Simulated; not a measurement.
Two states of KRb$_{2}$CrF$_{6}$

```
CELL_PARAMETERS angstrom
-0.07283 4.24634 4.23884
4.27107 -0.06359 4.22960
4.25648 4.22251 -0.04900
ATOMIC_POSITIONS crystal
F 0.79454 0.21357 0.21416
F 0.23604 0.76865 0.22767
F 0.22460 0.77438 0.77231
F 0.79696 0.20980 0.76664
F 0.20936 0.22746 0.78242
F 0.76423 0.77240 0.24384
Rb 0.24762 0.26151 0.25120
Rb 0.75764 0.76960 0.73968
K 0.49815 0.51544 0.50708
Cr 0.99263 0.00780 0.00479
```

Level: r2SCAN; 500 eV; 4×4×4 (shifted by 0, 0.5, 0 steps) mesh; fermi-dirac occupations (width 0.0361 eV); the program, fixed geometry.

State A: Cr10 up (collinear spin). State B: no moments (no spin polarisation).

**Question.** Compare the two self-consistent states.

**Answer.** State A is lower by 325.2 meV an atom at zero smearing; in free energy at this smearing B lies +318.5 meV an atom from A.

```tsv
state	free energy (meV/atom)	largest moment in a small sphere (μB)	net moment (μB/cell)	gap on mesh (eV)	pressure (GPa)	largest force (eV/Å)
A	0.0	2.27	3.00	3.69	5.2	3.24
B	318.5	0.00	0.00	metal	4.5	2.94
```

Origin: a strained cell with displaced atoms, so it need not be a known compound. Caveats: an odd or shifted mesh can miss the band edges, so this level's true gap may be smaller; atoms or cell far from equilibrium; odd electron count without spin polarisation, so a magnetic state may lie lower; the Fermi level lies in a narrow band between gaps, which spin or distortion may split; the k mesh is coarse if the cell is a metal.

Timing: of two timed runs behind this (inputs of 10 atoms), the shorter took 98 s of wall time and the longer 2.2 min, on 2 threads (processor not recorded). The program was a development build.
